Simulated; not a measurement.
A 12-atom cell of SiGeO4 built on monoclinic HfO2 (relaxed group P2/c): a field-response calculation (clamped ions) in a plane-wave code (r2SCAN). The geometry is the r2SCAN minimum.

input.yaml:
```yaml
crystal:
  lattice:
    - [4.6036192663, -0.0470761667, 0.3692121726]
    - [-0.0484130136, 4.1974259122, -0.0060611062]
    - [-0.4140493151, 0.0026835657, 5.1629789446]
  atoms:
    - { symbol: Si, position: [0.2500002326, 0.4999999489, 0.6489244123] }
    - { symbol: Ge, position: [0.7500001462, 0.9999989649, 0.8377424713] }
    - { symbol: Si, position: [0.7499997674, 0.5000000511, 0.3510755877] }
    - { symbol: Ge, position: [0.2499998538, 1.0351e-06, 0.1622575287] }
    - { symbol: O, position: [0.4102550926, 0.7594593633, 0.8769579237] }
    - { symbol: O, position: [0.5707485746, 0.2776646592, 0.6086333173] }
    - { symbol: O, position: [0.5897449074, 0.2405406367, 0.1230420763] }
    - { symbol: O, position: [0.4292514254, 0.7223353408, 0.3913666827] }
    - { symbol: O, position: [0.0707483251, 0.2776648778, 0.3913670237] }
    - { symbol: O, position: [0.9102551082, 0.7594590528, 0.1230421289] }
    - { symbol: O, position: [0.9292516749, 0.7223351222, 0.6086329763] }
    - { symbol: O, position: [0.0897448918, 0.2405409472, 0.8769578711] }
kpoints:
  mp_grid: { grid: [4, 6, 4] }
hamiltonian:
  xc: r2scan
scf:
  occupations: { method: fixed }
dielectric: {}
```

Question: What wall time did it need on 1 × NVIDIA H100 80GB HBM3 with 2 threads of AMD EPYC 7R13 Processor (Zen 3) (shared host), and how much host memory at the peak?

Answer: About 65 s, with a peak of 2.9 GiB.

Main lines of the log:
```
Warning: the atoms were moved onto the symmetric positions of the space group found under crystal.symmetry.tolerance 1.0e-5 (fractional […]
Functional definition: r2SCAN
Crystal: 12 atoms, lattice volume = 100.396 Å³
Basis set: ecut = 500 eV, 2565 PW (Γ)
Bands: 54, of which v1, the nominal top of the filled ones, is band 42 counted from 1 (41 counted from 0)
Symmetry: 4 space group operations
k-points: 52 of 96 (irreducible under 1 space group operation, time reversal used)
SCF 1 converged in 10 iterations: F = -14439.356999 eV  dr2 = 5.38e-12
SCF 1 converged in 5 iterations: F = -14438.827316 eV  dr2 = 2.27e-8
Free energy (F): -14439.356999 eV
Fermi energy:    9.976376 eV
--- Band table (eV; the first three rows and the last of 52) ---
  k-point 0: bands = […, 8.6214, 8.7162, 9.2285, 9.6631, 9.7049, 9.9764, 14.2560, 16.6510, 19.1112, 19.4113, …]
  k-point 1: bands = […, 8.0331, 8.2267, 8.7131, 9.1016, 9.7101, 9.9526, 15.0408, 16.7107, 19.3369, 19.8187, …]
  k-point 2: bands = […, 8.2172, 8.2750, 8.3840, 8.5977, 9.7814, 9.8433, 16.1539, 16.2540, 19.6819, 20.5606, …]
  k-point 51: bands = […, 8.1379, 8.1379, 8.9718, 8.9718, 9.3289, 9.3289, 16.3701, 16.3701, 19.2093, 19.2093, …]
--- Dielectric response (ions clamped): 3 representative field directions + reference, inside a basis on a mesh of 96 k-points ---
  ε∞ (high-frequency dielectric tensor):
        3.758983    -0.043467     0.005493
       -0.043467     3.626226    -0.003452
        0.005493    -0.003452     3.691210
  Born effective charges Z* (e; rows j = field, columns β = displacement):
    site 0:
         4.09334    0.07175    0.00193
         0.18432    4.06148    0.01479
         0.00187    0.00576    4.06894
    site 1:
         4.28041   -0.14265    0.00459
        -0.19274    3.93264   -0.01531
         0.00462   -0.01129    4.22446
    site 2:
         4.09334    0.07175    0.00193
         0.18432    4.06148    0.01479
         0.00187    0.00576    4.06894
    site 3:
         4.28041   -0.14265    0.00459
        -0.19274    3.93264   -0.01531
         0.00462   -0.01129    4.22446
    site 4:
        -2.05927   -0.24260    0.05071
        -0.34414   -1.96640   -0.60167
        -0.03939   -0.57805   -2.06516
    site 5:
        -2.13524    0.27746    0.11345
         0.35679   -2.03071    0.49614
        -0.03669    0.58926   -2.07385
    site 6:
        -2.05927   -0.24260    0.05071
        -0.34414   -1.96640   -0.60167
        -0.03939   -0.57805   -2.06516
    site 7:
        -2.13524    0.27746    0.11345
         0.35679   -2.03071    0.49614
        -0.03669    0.58926   -2.07385
    site 8:
        -2.12154    0.36770   -0.12157
         0.43134   -2.03178   -0.43298
         0.02849   -0.53757   -2.08649
    site 9:
        -2.05770   -0.33166   -0.04910
        -0.43557   -1.96523    0.53903
         0.04110    0.53189   -2.06790
    site 10:
        -2.12154    0.36770   -0.12157
         0.43134   -2.03178   -0.43298
         0.02849   -0.53757   -2.08649
    site 11:
        -2.05770   -0.33166   -0.04910
        -0.43557   -1.96523    0.53903
         0.04110    0.53189   -2.06790
  ε∞ is read to err by 1.8e-2, Z* by 2.8e-2 e
```

The rows of the band table are 0: (0, 0, 0) = Γ, 1: (0, 0, 1/4), 2: (0, 0, -1/2) = Z, 51: (-1/2, -1/2, -1/2) = E.

The electronic dielectric tensor ε∞ is a tensor with principal values 3.61, 3.69, 3.77. Born charges, averaged over directions: Si +4.07, Ge +4.15, O -2.08 to -2.03 e. The program notes that the ground state's band table doesn't vouch for all the bands that the response reads.

No spin polarisation and no zero-point or thermal motion; the cell was built from a prototype and may be hypothetical.

The runs are scalar-relativistic, without spin-orbit coupling.
